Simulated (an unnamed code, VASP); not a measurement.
**Nb2Si: VASP beside the unnamed code**

```
Nb Si
1.0
     3.47127    0.00000    0.00000
    -1.73564    3.00621    0.00000
     0.00000    0.00000   29.16017
Nb Si
2 1
Direct
  0.33333 0.66667 0.24427
  0.66667 0.33333 0.33872
  0.00000 0.00000 0.29149
```

Change from the starting cell: species swapped into a sheet of the M2X type.

Alike in both runs: functional PBE; k mesh 6 × 6 × 1; occupations gaussian, width 0.1 eV; no spin polarisation.

The unnamed code relaxed the structure, and its values are those at the end. VASP's run is a single point on that final structure, the one shown.

```csv
,VASP,unnamed code
version,VASP 6.6.1,unnamed code
potentials or method,"VASP PAW PBE potentials, release 64 (Nb_sv, Si)","scalar-relativistic, plane waves, PAW"
plane-wave cutoff (eV),520,420
valence electrons in the cell,30,30
```

The unnamed code gave:

| Property | Result |
| --- | --- |
| gap on the k mesh at the Fermi level (eV) | none |
| rms of the force components (eV/Å) | 0.002 |

Q: Which values does VASP return?

A: gap on the k mesh at the Fermi level (eV): none; rms of the force components (eV/Å): 0.006.

A gap of «none» marks a metal or a gap that the smearing closes. The unnamed code warned: «slab_cell_height_set».

How long it took:

|  | VASP | unnamed code |
| --- | --- | --- |
| wall time | not given | 8.2 s |
| run on | 1 core | 1 thread |
| processor | Intel Xeon Platinum 8559C (Emerald Rapids) | Intel Xeon 6975P-C (Granite Rapids) |
| launch command | `mpirun -np 1 vasp_std > vasp.out` | `dft run input.yaml --threads 1 --pin off --max-ram 2048MiB --backend cpu --events-out ev --progress --plain --runs-dir out` |

Each run was timed once on a shared host, so it is rough. The unnamed code's time covers its whole relaxation, of 4 steps. The unnamed code was a development build.
